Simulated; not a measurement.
All numbers below come from an electronic-structure code, DFT PBE, scalar-relativistic, plane waves, PAW. Cutoff 420 eV, Γ-centred 6×6×4 mesh (9-atom cell), Gaussian smearing of 0.02 eV, no spin polarisation.

Formation energies are uncorrected and count from the elements' standard states at the same level.

Question: Propose a candidate for a monoclinic wide-gap insulator that holds Zr and 2 more elements, with a gap near 3.7 eV, a formation energy near −3.07 eV/atom and about 22 Å³ per atom, in a cell of 9 atoms.

Answer: ZrTi₂O₆, space group C2 (No. 5). Around Zr lie 4 O at 1.97 Å; around Ti lie 4 O at 1.82 Å; around O on its first site lie 2 Ti at 1.82 Å; around O on its second site lie 1 Ti at 1.82 Å and 1 Zr at 1.97 Å; 1 more site not described.

```xyz
9
Lattice="5.2008 -2.9063 0.0000 5.2008 2.9063 0.0000 -0.0223 0.0000 6.4885" Properties=species:S:1:pos:R:3 pbc="T T T"
Zr    5.1897    0.0182    3.2443
Ti    7.7994    1.4447    1.0505
Ti    2.5800    1.4447    5.4380
O     8.1267   -0.0334    0.0350
O     6.3593    1.1188    2.1096
O     6.3461   -1.0864    4.3883
O     4.0201    1.1188    4.3790
O     4.0333   -1.0864    2.1002
O     2.2526   -0.0334    6.4535
```

| Quantity | Value |
| --- | --- |
| Volume per atom | 21.79 Å³ |
| Density | 2.40 g/cm³ |
| Energy over the elements | −3.072 eV/atom |
| Gap on the 6×6×4 mesh of the 9-atom cell | 3.67 eV |

The cell was found from a structure generator's guess, not taken from experiment. The answer needn't be unique; the calculation gave this one.

Kohn–Sham gaps at this level usually fall short of measured ones. Symmetry constrained the relaxation, so the result can be a saddle point.

Wall-clock times with 9 atoms in the input, where recorded: PBE single point, 29 s; PBE cell relaxation (2 runs), 2.6 to 11 min each. They ran on 4 threads of Intel Xeon Platinum 8488C (Sapphire Rapids). Launch command: `dft run input.yaml --threads 4 --pin off --max-ram 8192MiB --backend cpu --events-out ev --progress --plain --runs-dir out`. The times give a sense of scale, and aren't a controlled comparison. The hosts were shared, so the times are rough. The program was a development build.
